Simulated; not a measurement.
Run, RbSnSb

Input file of the program:

```yaml
crystal:
  lattice:
    - [2.264894, 3.88429723, -0.0450846]
    - [-2.29975122, 3.90442143, -0.00482002]
    - [-0.1216348, -0.08703942, 13.68585445]
  atoms:
    - { symbol: Rb, position: [0.19057, 0.420257, 0.682678] }
    - { symbol: Rb, position: [0.645841, 0.66354, 0.225806] }
    - { symbol: Sn, position: [0.981332, 0.054571, 0.998412] }
    - { symbol: Sn, position: [0.044601, 0.017201, 0.519639] }
    - { symbol: Sb, position: [0.359713, 0.316187, 0.37028] }
    - { symbol: Sb, position: [0.719663, 0.557746, 0.911947] }
kpoints:
  mp_grid: { grid: [5, 5, 2], shift: [0.5, 0.0, 0.0] }
magnetization:
  spin_polarized: false
scf:
  occupations: { method: fermi_dirac, width: 0.1014 }
  lower_state_search: "off"
  max_iter: 200
hamiltonian:
  pseudopotentials: { kind: paw }
  xc: r2scan
basis:
  ecutwfc: 500
  fft_grid_basis: typed
output:
  forces: true
  stress: true
  eigenvalues: true
  populations: true
  elf: true
  write_potential: true
  volumetric_format: npy
  dos:
    e_range: [-12, 8]
    de: 0.05
    projected: { site_lists: { Rb: [Rb], Sb: [Sb], Sn: [Sn] } }
checkpoint:
  read: saved_state
```

The run starts from an earlier solution of this cell. 

Excerpt of what it printed:

```
Pseudopotentials: kind: paw
Pseudopotential: Rb, paw, valence charge 9, recommended cutoff 500 eV (meta_gga), Rb.paw
Pseudopotential: Sn, paw, valence charge 14, recommended cutoff 500 eV (meta_gga), Sn.paw
Pseudopotential: Sb, paw, valence charge 15, recommended cutoff 500 eV (meta_gga), Sb.paw
Functional definition: r2SCAN
  exchange = r2scan_x(k0 = k0, k1 = k1, a1 = a1)
  correlation = r2scan_c
Crystal: 6 atoms, lattice volume = 243.251 Å³
Basis set: ecut = 500 eV, 6185 PW (Γ), exchange–correlation on 144×144×400 points (64 copies of the dense FFT grid, shifted against one another)
Bands: 46, of which v1, the nominal top of the filled ones, is band 38 counted from 1 (37 counted from 0)
Symmetry: 1 space group operations
Space group: P1 (ITA 1), of the structure as read, at distance tolerance 6.2e-5 Å
k-points: 26 of 50 (time reversal used)
Initial density: read from a saved state, or passed on in memory by an earlier SCF of this step, an earlier step, the calling program or the single point that the run made first
Functional: x = r2scan, c = r2scan; τ floored in thin density (d = 2e-4 eV/Å³)
SCF iter   1: F=-31630.2183 eV  Δρ=5.50e-4  dr2=8.27e-4  dr2_τ=4.89e-4
SCF iter   2: F=-31630.2176 eV  Δρ=3.32e-4  dr2=1.75e-3  dr2_τ=9.24e-6
SCF iter   3: F=-31630.2189 eV  Δρ=9.65e-5  dr2=1.01e-4  dr2_τ=3.31e-6
SCF iter   4: F=-31630.2190 eV  Δρ=3.25e-5  dr2=3.58e-6  dr2_τ=3.49e-7
SCF iter   5: F=-31630.2189 eV  Δρ=7.27e-6  dr2=1.49e-7  dr2_τ=1.05e-8
SCF iter   6: F=-31630.2189 eV  Δρ=2.69e-6  dr2=1.37e-8  dr2_τ=2.63e-9
Free energy (F): -31630.2189 eV
Harris-Foulkes:  -31630.2189 eV  (|F-HF|=1.20e-8)
Internal energy: -31630.1633 eV  (E = F + TS)
E sigma→0 (E₀):  -31630.1911 eV
Entropy (-TS):   -0.0555 eV (-9.254 meV/atom)
Fermi energy:    6.1485 eV
--- Per-component energies (eV) ---
  E_band       = -928.5426
  E_kinetic    = 1174.1060
  E_local      = -7960.0439  (includes V_loc(G=0)·N_el)
  E_nonlocal   = 1005.8863
  E_hartree    = 3669.7460
  E_xc         = -1253.2725
  E_vxc        = -716.0795  (∫ρ·V_xc dr)
  E_paw        = -22791.3524  (= ΣΔE_a)
  E_vpaw       = -1815.7044  (= ΣTr[D̂ρ^β])
  E_aug_tail   =  0.0000  (compensation charges beyond the density's cutoff)
  E_vtau       = 43.8010  (kinetic-family band-sum trace: ∫τ·v_τ [+ j·A + Jᵃ·Aᵃ] dr)
  E_ewald      = -5477.4216
  E_core_change = 2.1889  (= ΣΔE_core)
  E_smearing   = -0.0555  (= −TS)
--- Forces (eV/Å), atoms counted from 1 ---
  atom   1  Rb     0.2344     0.4709     1.3350
  atom   2  Rb     0.1207     0.2466    -1.1364
  atom   3  Sn     6.0039    -3.4149     4.0951
  atom   4  Sn    -0.0451    -0.5306    -3.7450
  atom   5  Sb    -0.2068    -0.0898     3.6351
  atom   6  Sb    -6.1072     3.3178    -4.1837
--- Stress (GPa, compression-positive) ---
        5.6568      -4.4367       4.5266
       -4.4367       3.3938      -2.5821
        4.5266      -2.5821       0.9178
  P = ⅓ Tr σ = 3.3228 GPa (33.228 kbar)
```

Origin: a known structure type with other elements, at an estimated volume, so it need not be a known compound. Caveats: the k mesh is coarse if the cell is a metal; atoms or cell far from equilibrium.

The run behind this (6 atoms in its input) took 67 s of wall time on one thread (processor not recorded). The program was a development build.
